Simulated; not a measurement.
This input for PaO in the rocksalt structure was spoiled on purpose:

```yaml
crystal:
  lattice:
    - [0.0, 2.5180157553, 2.5180157553]
    - [2.5180157553, 0.0, 2.5180157553]
    - [2.5180157553, 2.5180157553, 0.0]
  atoms:
    - { symbol: Xx, position: [0.5, 0.5, 0.5], spin: 2.0 }
    - { symbol: O, position: [0.0, 0.0, 0.0] }
basis:
  ecutwfc: 420
  ecutrho_ratio: 4
kpoints:
  mp_grid: { grid: [10, 10, 10] }
hamiltonian:
  xc: pbe
  hubbard: { sites: [{ species: Pa, l: f, u_eff: 3.0 }] }
scf:
  occupations: { method: gaussian, width: 0.05 }
  max_iter: 80
output:
  forces: true
  stress: true
magnetization:
  spin_polarized: true
```

Launched as:
```sh
dft run input.yaml --threads 2 --pin off --max-ram 2662MiB --backend cpu --events-out ev --progress --plain --runs-dir out
```

Problem. What is wrong with it?

Solution. An unknown element. Against the sound input: crystal.atoms[0].symbol: "Pa" → "Xx" (the cap on iterations is only a precaution).

What the program printed:

```
Error: YAML parse error: error: line 7 column 17: `Xx` is not an element symbol (H … Og, case-exact)
```

The input was refused before any iteration. It took about 0.02 core-seconds on a shared host. The run before the change (PBE+U (U_eff = 3 eV on Pa 5f), 420 eV, 10×10×10 mesh) gave:

```tsv
run	P (GPa)	gap on the mesh (eV)	cell moment (μB)	largest force component (eV/Å)
sound	-0.1	metal	1.15	0.000
```

The two runs also differ in their start: the sound one had the moments 0.96, 0.00 μB typed, and went on from the state of an earlier run.

The start was a prototype's sites filled with these elements; the Crystallography Open Database holds the compound in this structure.

Of that run: Open d and f shells can converge to several self-consistent states; this is the one that the run reached. The order of the orbitals lowers the symmetry, along an axis that is one of several equivalent ones. A U this large suits insulating oxides and halides; in metallic or weakly ionic compounds it tends to overlocalise the f shell and to swell the cell, often by several per cent. Moments, order and f weight that it makes in a metal aren't predictions.
